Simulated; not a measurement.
The calculation used an electronic-structure code, DFT PBE, scalar-relativistic, plane waves, PAW. All cells share a 420 eV cutoff and Γ-centred k meshes spaced at most about 0.3 Å⁻¹ (2π included). No spin polarisation.

These are static total energies at zero pressure.

Compare these two cells of BeZn₂Se₃, each relaxed at this level.

A.

```xyz
12
Lattice="3.9151 0.0000 0.0000 -1.9575 3.3906 0.0000 0.0000 0.0000 19.4114" Properties=species:S:1:pos:R:3 pbc="T T T"
Be    0.0000    2.2604    0.0113
Be    1.9575    1.1302    9.7170
Zn    0.0000    2.2604    6.5669
Zn    0.0000    2.2604   12.8831
Zn    1.9575    1.1302    3.1774
Zn    1.9575    1.1302   16.2726
Se    0.0000    2.2604    2.2535
Se    0.0000    2.2604    9.0412
Se    0.0000    2.2604   15.3461
Se    1.9575    1.1302    5.6404
Se    1.9575    1.1302   11.9592
Se    1.9575    1.1302   18.7469
```

B.

```xyz
6
Lattice="-1.9545 5.8677 2.7867 1.9545 -5.8677 2.7867 1.9545 5.8677 -2.7867" Properties=species:S:1:pos:R:3 pbc="T T T"
Be    0.0000    0.0000    0.0126
Zn    0.0000    3.9548    0.0028
Zn    0.0000    7.7806    0.0028
Se    0.0000    5.8677    1.5745
Se    1.9545    4.0304   -1.4930
Se    0.0000    1.8373    1.2936
```

Problem. Which is lower in energy, and by how much?

Solution. B is lower, by 30 meV/atom. A has Be and Zn ordered on wurtzite sites, space group P6_3mc (No. 186), 21.5 Å³/atom and a gap of 1.76 eV on its mesh; B has Be and Zn ordered on zinc blende sites, space group Imm2 (No. 44), 21.3 Å³/atom and a gap of 1.86 eV. Counting Se atoms around Be and Zn (those within 1.25 times the shortest such distance or 1.15 times the sum of covalent radii), A and B both have Be 4, Zn 4. Both come from invented guesses.

Kohn–Sham gaps at this level usually fall short of measured ones. Cells relaxed within their symmetry can be saddle points.
